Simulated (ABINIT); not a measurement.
A run of ABINIT 10.8.3 (patched build):

Contents of run.abi:

```
# Pseudopotentials
pp_dirpath "./"
pseudos "Ti.GGA_PBE-JTH.xml, O.GGA_PBE-JTH.xml"

# Structure
acell 5.6869229022 5.6869229022 6.9549858236
rprim
     1.0000000000     0.0000000000     0.0000000000
     0.0000000000     1.0000000000     0.0000000000
     0.0000000000     0.0000000000     1.0000000000
ntypat 2
znucl 22 8
natom 2
typat 1 2
xcart
     0.0000000000     0.0000000000     0.0000000000
     0.0000000000     0.0000000000     1.8402100000 Angstrom

# Plane-wave basis
ecut 28.0
pawecutdg 50.0
pawxcdev 0
pawovlp 30

# k points
kptopt 1
ngkpt 9 9 7
nshiftk 1
shiftk 0.0 0.0 0.0

# Exchange and correlation
ixc 23

# Bands and occupations
nband 13
occopt 3
tsmear 0.05 eV

# SCF cycle
nstep 100
tolvrs 1.0e-9

# Output
iomode 3
prtwf 0
prtden 0
prteig 0
prtebands 0
enunit 1
```

Potentials or basis: JTH PAW PBE v2.0.

Launch:

```bash
$ abinit run.abi > log 2>&1
```

Hardware: 1 thread of Intel(R) Xeon(R) Platinum 8488C (Sapphire Rapids) (shared host).

Problem. How long does it take, and how much memory?

Solution. It took 52 s on 1 thread of Intel(R) Xeon(R) Platinum 8488C (Sapphire Rapids), on a shared host, peak memory 0.14 GiB. Counts: scf iterations 18, mpi ranks 1, k points 60, bands 13, plane waves 1612.
